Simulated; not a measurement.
input.yaml

```yaml
crystal:
  lattice:
    - [0.0, 2.2904745232, 2.2904745232]
    - [2.2904745232, 0.0, 2.2904745232]
    - [2.2904745232, 2.2904745232, 0.0]
  atoms:
    - { symbol: Ni, position: [0.0, 0.0, 0.0], spin: 0.867, spin_axis: [0, 0, 1] }
    - { symbol: Ni, position: [0.5, 0.5, 0.5], spin: 0.867, spin_axis: [0, 0, 1] }
hamiltonian:
  xc: r2scan
  pseudopotentials:
    kind: paw_fr
    paw:
      Ni: "pseudopotentials/Ni.paw"
basis:
  ecutwfc: 500
  fft_grid_basis: typed
kpoints:
  mp_grid: { grid: [12, 12, 12], shift: [0, 0, 0] }
magnetization:
  noncollinear: true
  spin_orbit: true
scf:
  occupations: { method: fermi_dirac, width: 0.05 }
```

and its output:

```
Engine: dft, x86_64-unknown-linux-gnu
Pseudopotentials: kind: paw_fr
Pseudopotential: Ni, paw_fr, valence charge 18, recommended cutoff 500 eV (meta_gga) 
Functional definition: r2SCAN
  parameter k0 = 0.174
  parameter k1 = 0.065
  parameter a1 = 4.9479
  exchange = r2scan_x(k0 = k0, k1 = k1, a1 = a1)
  correlation = r2scan_c
Crystal: 2 atoms, lattice volume = 24.033 Å³
Basis set: ecut = 500 eV, 609 PW (Γ), exchange–correlation on 96×96×96 points (64 copies of the dense FFT grid, shifted against one another)
Bands: 44, of which v1, the nominal top of the filled ones, is band 36 counted from 1 (35 counted from 0)
Symmetry: 16 space group operations + 16 with time reversal
Magnetic group: BNS 123.345 (UNI 1005), of the structure as read, at distance tolerance 2.9e-5 Å
k-points: 163 of 1728 (time reversal used)
Projection manifold: j_resolved (fully-relativistic pseudo-atomic orbitals)
Non-local potential: Ni, projectors of the file, l = 0: 3, l = 1: 4, l = 2: 6, l = 3: 2
PAW form: soft (Blöchl's): semilocal exchange-correlation on the pseudo side does not see the compensation charge
PAW frozen core: Ni, regenerated for the run's functional (the file was generated under x = pbe(κ = 0.804, μ = 0.2195149727645171), c = pbe(β = 0.06672455060314922))
PAW one-centre angular grid: Ni, 590 points (default); XC on 160 Gauss nodes
Initial density: superposition of atomic densities (chi_scale 0.1, normalization cell)
Starting moments: Σ|m| = 1.734 μB on 2 of 2 sites
Initial wavefunctions: pseudopotential atomic-orbital guess
Functional: x = r2scan, c = r2scan; τ floored in thin density (d = 2e-4 eV/Å³)
SCF iter   1: F=—  HF=-11685.905551 eV  |F-HF|=—  |Δ(HF+E_count)|=         —  Δρ=1.02e-1  dr2=1.50e0  dr2_τ=1.63e-2  dr2_m=1.16e-2  ethr=3.10e-3  |M|=1.47e0 ∫|m|=1.50e0 μB  |m|>n=0.0e0 m-floor=0.0e0 τ_xc=0.0e0  β_m=1.00  ⟨swp⟩=7.6  Hψ=36140  notcnv=0  defer=23
spin=Noncollinear: Kerker preconditioning applied to the charge; magnetization (m_x, m_y, m_z) channels mix plain (no charge-response kernel on spin).
SCF iter   2: F=—  HF=-11685.945161 eV  |F-HF|=—  |Δ(HF+E_count)|=   3.96e-2  Δρ=3.68e-2  dr2=2.49e-1  dr2_τ=7.34e-3  dr2_m=8.19e-3  ethr=3.10e-3  |M|=1.45e0 ∫|m|=1.57e0 μB  |m|>n=0.0e0 m-floor=0.0e0 τ_xc=4.9e-5  β_m=1.00  ⟨swp⟩=3.2  Hψ=12768  notcnv=0  defer=298  κ⁻¹=1.0e0(r=1)
SCF iter   3: F=—  HF=-11685.945616 eV  |F-HF|=—  |Δ(HF+E_count)|=   4.55e-4  Δρ=1.81e-2  dr2=7.40e-2  dr2_τ=7.41e-4  dr2_m=8.46e-4  ethr=6.92e-4  |M|=1.45e0 ∫|m|=1.60e0 μB  |m|>n=0.0e0 m-floor=0.0e0 τ_xc=9.7e-5  β_m=1.00  ⟨swp⟩=2.3  Hψ=7837  notcnv=0  defer=298  κ⁻¹=1.4e-3(r=2)
SCF iter   4: F=—  HF=-11685.904511 eV  |F-HF|=—  |Δ(HF+E_count)|=   4.11e-2  Δρ=2.00e-2  dr2=4.22e-2  dr2_τ=2.42e-4  dr2_m=6.89e-4  ethr=2.06e-4  |M|=1.48e0 ∫|m|=1.62e0 μB  |m|>n=0.0e0 m-floor=0.0e0 τ_xc=1.3e-4  β_m=1.00  ⟨swp⟩=2.2  Hψ=11498  notcnv=0  defer=298  κ⁻¹=4.4e-5(r=3)
...
SCF iter  12: F=—  HF=-11685.958467 eV  |F-HF|=—  |Δ(HF+E_count)|=   1.08e-3  Δρ=2.05e-3  dr2=2.99e-4  dr2_τ=1.30e-6  dr2_m=2.32e-4  ethr=4.73e-7  |M|=1.61e0 ∫|m|=1.76e0 μB  |m|>n=0.0e0 m-floor=0.0e0 τ_xc=2.5e-4  β_m=1.20  ⟨swp⟩=2.0  Hψ=12500  notcnv=0  defer=291  κ⁻¹=6.4e-4(r=4)
SCF iter  13: F=—  HF=-11685.959634 eV  |F-HF|=—  |Δ(HF+E_count)|=   1.17e-3  Δρ=1.56e-3  dr2=4.92e-5  dr2_τ=7.12e-7  dr2_m=1.34e-4  ethr=4.73e-7  |M|=1.64e0 ∫|m|=1.78e0 μB  |m|>n=0.0e0 m-floor=0.0e0 τ_xc=2.6e-4  β_m=1.20  ⟨swp⟩=2.0  Hψ=12315  notcnv=0  defer=291  κ⁻¹=1.2e-4(r=5)
SCF iter  14: F=—  HF=-11685.961001 eV  |F-HF|=—  |Δ(HF+E_count)|=   1.37e-3  Δρ=7.95e-4  dr2=6.65e-5  dr2_τ=2.52e-7  dr2_m=2.60e-7  ethr=1.37e-7  |M|=1.67e0 ∫|m|=1.82e0 μB  |m|>n=0.0e0 m-floor=0.0e0 τ_xc=2.7e-4  β_m=1.20  ⟨swp⟩=2.8  Hψ=13368  notcnv=0  defer=291  κ⁻¹=4.9e-5(r=6)
SCF iter  15: F=—  HF=-11685.961346 eV  |F-HF|=—  |Δ(HF+E_count)|=   3.45e-4  Δρ=4.80e-4  dr2=1.79e-5  dr2_τ=7.63e-8  dr2_m=1.27e-5  ethr=1.37e-7  |M|=1.68e0 ∫|m|=1.83e0 μB  |m|>n=0.0e0 m-floor=0.0e0 τ_xc=2.7e-4  β_m=1.20  ⟨swp⟩=2.0  Hψ=12015  notcnv=0  defer=291  κ⁻¹=4.5e-5(r=7)
SCF iter  16: F=—  HF=-11685.961496 eV  |F-HF|=—  |Δ(HF+E_count)|=   1.50e-4  Δρ=3.23e-4  dr2=7.15e-7  dr2_τ=3.03e-8  dr2_m=5.75e-6  ethr=4.97e-8  |M|=1.69e0 ∫|m|=1.84e0 μB  |m|>n=0.0e0 m-floor=0.0e0 τ_xc=2.7e-4  β_m=1.20  ⟨swp⟩=2.0  Hψ=12744  notcnv=0  defer=291  κ⁻¹=1.5e-5(r=8)
SCF iter  17: F=—  HF=-11685.961543 eV  |F-HF|=—  |Δ(HF+E_count)|=   4.69e-5  Δρ=4.15e-4  dr2=2.20e-5  dr2_τ=4.92e-8  dr2_m=4.79e-6  ethr=1.99e-9  |M|=1.69e0 ∫|m|=1.84e0 μB  |m|>n=0.0e0 m-floor=0.0e0 τ_xc=2.7e-4  β_m=1.20  ⟨swp⟩=3.0  Hψ=17735  notcnv=0  defer=291  κ⁻¹=1.5e-5(r=8)
SCF iter  18: F=—  HF=-11685.961546 eV  |F-HF|=—  |Δ(HF+E_count)|=   3.28e-6  Δρ=1.33e-4  dr2=7.62e-7  dr2_τ=7.84e-9  dr2_m=9.80e-7  ethr=1.99e-9  |M|=1.69e0 ∫|m|=1.84e0 μB  |m|>n=0.0e0 m-floor=0.0e0 τ_xc=2.7e-4  β_m=1.20  ⟨swp⟩=2.9  Hψ=13278  notcnv=0  defer=291  κ⁻¹=1.4e-5(r=8)
SCF iter  19: F=—  HF=-11685.961548 eV  |F-HF|=—  |Δ(HF+E_count)|=   1.86e-6  Δρ=4.86e-5  dr2=1.33e-7  dr2_τ=1.27e-9  dr2_m=1.30e-7  ethr=1.99e-9  |M|=1.69e0 ∫|m|=1.84e0 μB  |m|>n=0.0e0 m-floor=0.0e0 τ_xc=2.7e-4  β_m=1.20  ⟨swp⟩=2.0  Hψ=12655  notcnv=0  defer=291  κ⁻¹=1.3e-5(r=8)
SCF iter  20: F=—  HF=-11685.961548 eV  |F-HF|=—  |Δ(HF+E_count)|=   2.63e-7  Δρ=1.13e-5  dr2=4.14e-9  dr2_τ=5.39e-10  dr2_m=1.49e-9  ethr=2.78e-10  |M|=1.70e0 ∫|m|=1.84e0 μB  |m|>n=0.0e0 m-floor=0.0e0 τ_xc=2.7e-4  β_m=1.20  ⟨swp⟩=3.1  Hψ=19289  notcnv=0  κ⁻¹=1.1e-6(r=8)
SCF iter  21: F=-11685.961548 eV  HF=-11685.961548 eV  |F-HF|=1.43e-8  |Δ(HF+E_count)|=   3.35e-8  Δρ=7.02e-6  dr2=5.11e-9  dr2_τ=2.88e-11  dr2_m=1.73e-9  ethr=1.15e-11  |M|=1.69e0 ∫|m|=1.84e0 μB  |m|>n=0.0e0 m-floor=0.0e0 τ_xc=2.7e-4  ⟨swp⟩=4.0  Hψ=24116  notcnv=0
SCF 1 converged in 21 iterations: F = -11685.961548 eV  dr2 = 5.11e-9
SCF converged after 21 iterations
Stability not checked: this state was not tested for a lower state beside it, because the mixer in use, unlike msr1, does not test its closes by its own steps (another_mixer; see scf.mixing.algorithm and scf.lower_state_search)
Magnetization: |M| = 1.6950 μB,  M = (-0.0000, -0.0000, +1.6950) μB
Absolute magnetization: 1.8462 μB (∫|m|, with the PAW one-centre terms)
  site 0: m = (-0.0000, -0.0000, +0.8827) μB, |m| = 0.8827 μB  (R = 0.94 Å)
  site 1: m = (-0.0000, -0.0000, +0.8827) μB, |m| = 0.8827 μB  (R = 0.94 Å)
Free energy (F): -11685.961548 eV
Harris-Foulkes:  -11685.961548 eV  (|F-HF|=1.43e-8)
Internal energy: -11685.933140 eV  (E = F + TS)
E sigma→0 (E₀):  -11685.947344 eV
Entropy (-TS):   -0.028408 eV (-14.204 meV/atom)
Fermi energy:    15.966160 eV
--- Per-component energies (eV) ---
  E_band       = -690.654947
  E_kinetic    = 565.565193
  E_local      = -7426.690264  (includes V_loc(G=0)·N_el)
  E_nonlocal   = 1287.528716
  E_hartree    = 3114.373221
  E_xc         = -155.822701
  E_vxc        = -231.295665  (∫ρ·V_xc dr)
  E_paw        = -3290.974326  (= ΣΔE_a)
  E_vpaw       = -1131.705509  (= ΣTr[D̂ρ^β])
  E_aug_tail   = 0.000456  (compensation charges beyond the density's cutoff)
  E_vtau       = 17.203453  (kinetic-family band-sum trace: ∫τ·v_τ [+ j·A + Jᵃ·Aᵃ] dr)
  E_ewald      = -5779.313011
  E_core_change = -0.600424  (= ΣΔE_core)
  E_smearing   = -0.028408  (= −TS)
  E_closure    = -0.000000  (closes the sum)
  Σ components = -11685.961548   (vs F -11685.961548, Δ=0.00e0)
```

Launched by

```sh
dft run input.yaml --threads 1 --pin off --max-ram 3584MiB --backend cpu --events-out ev --progress --plain --runs-dir out
```

On 1 thread of Intel(R) Xeon(R) Platinum 8259CL CPU @ 2.50GHz (Skylake/Cascade Lake) (shared host) this took about 210 s of wall time and 200 s of CPU time.
